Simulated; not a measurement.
The calculation used DFT PBE, scalar-relativistic, plane waves, PAW. All cells share a 420 eV cutoff and Γ-centred k meshes spaced at most about 0.3 Å⁻¹ (2π included). No spin polarisation.

Each guess is relaxed in cell and atoms at zero pressure, on a coarse mesh first where it starts far from rest and then on a converged one. The steps can't lower the symmetry of the start, but it can rise. Energies are static (0 K, no zero-point motion).

Two unrelaxed guesses for Al₅InN₆:

A.

```yaml
crystal:
  lattice:
    - [3.39020, 0.00000, 0.00000]
    - [0.00000, 3.39020, 0.00000]
    - [0.00000, 0.00000, 14.38342]
  atoms:
    - { symbol: Al, position: [0.00000, 0.00000, 0.83333] }
    - { symbol: Al, position: [0.50000, 0.50000, 0.00000] }
    - { symbol: Al, position: [0.00000, 0.00000, 0.16667] }
    - { symbol: Al, position: [0.50000, 0.50000, 0.33333] }
    - { symbol: Al, position: [0.50000, 0.50000, 0.66667] }
    - { symbol: In, position: [0.00000, 0.00000, 0.50000] }
    - { symbol: N, position: [0.50000, 0.00000, 0.08333] }
    - { symbol: N, position: [0.00000, 0.50000, 0.25000] }
    - { symbol: N, position: [0.50000, 0.00000, 0.41667] }
    - { symbol: N, position: [0.00000, 0.50000, 0.58333] }
    - { symbol: N, position: [0.50000, 0.00000, 0.75000] }
    - { symbol: N, position: [0.00000, 0.50000, 0.91667] }
```

B.

```yaml
crystal:
  lattice:
    - [3.39020, 0.00000, 0.00000]
    - [0.00000, 3.39020, 0.00000]
    - [0.00000, 0.00000, 14.38342]
  atoms:
    - { symbol: Al, position: [0.00000, 0.00000, 0.66667] }
    - { symbol: Al, position: [0.50000, 0.50000, 0.83333] }
    - { symbol: Al, position: [0.00000, 0.00000, 0.00000] }
    - { symbol: Al, position: [0.50000, 0.50000, 0.16667] }
    - { symbol: Al, position: [0.00000, 0.00000, 0.33333] }
    - { symbol: In, position: [0.50000, 0.50000, 0.50000] }
    - { symbol: N, position: [0.00000, 0.00000, 0.83333] }
    - { symbol: N, position: [0.50000, 0.50000, 0.00000] }
    - { symbol: N, position: [0.00000, 0.00000, 0.16667] }
    - { symbol: N, position: [0.50000, 0.50000, 0.33333] }
    - { symbol: N, position: [0.00000, 0.00000, 0.50000] }
    - { symbol: N, position: [0.50000, 0.50000, 0.66667] }
```

Question: Which guess leads to the lower structure, and by how much?

Answer: A ends lower, by 260 meV/atom. A: P-4m2 at 13.8 Å³/atom → P-4m2 at 11.4 Å³/atom; B: P4/mmm at 13.8 Å³/atom → P4/mmm at 9.4 Å³/atom. Counting N atoms around Al and In (those within 1.25 times the shortest such distance or 1.15 times the sum of covalent radii; a plus sign parts nearer from farther groups; a slash parts the counts of unlike sites), the end of A has Al 4, In 4 and the end of B has Al 5+1/6, In 4+2. End of A. Conventional cell: a = 3.185 Å, c = 13.546 Å. Al on a site of symmetry 2mm has 4 N at 1.92 Å; around In lie 4 N at 2.14 Å; N on its first site is surrounded by 4 Al at 1.92 Å; 4 more sites not described. End of B. Conventional cell: a = 2.987 Å, c = 12.617 Å. Around Al on a site of symmetry 4mm lie 1 N at 1.99 Å, 4 N at 2.11 Å and 1 N at 2.34 Å; In is surrounded by 4 N at 2.11 Å and 2 N at 2.35 Å; around N on a site of symmetry 4/mmm lie 4 In at 2.11 Å and 2 Al at 2.34 Å; 5 more sites not described.

Ends held by symmetry can be saddle points.
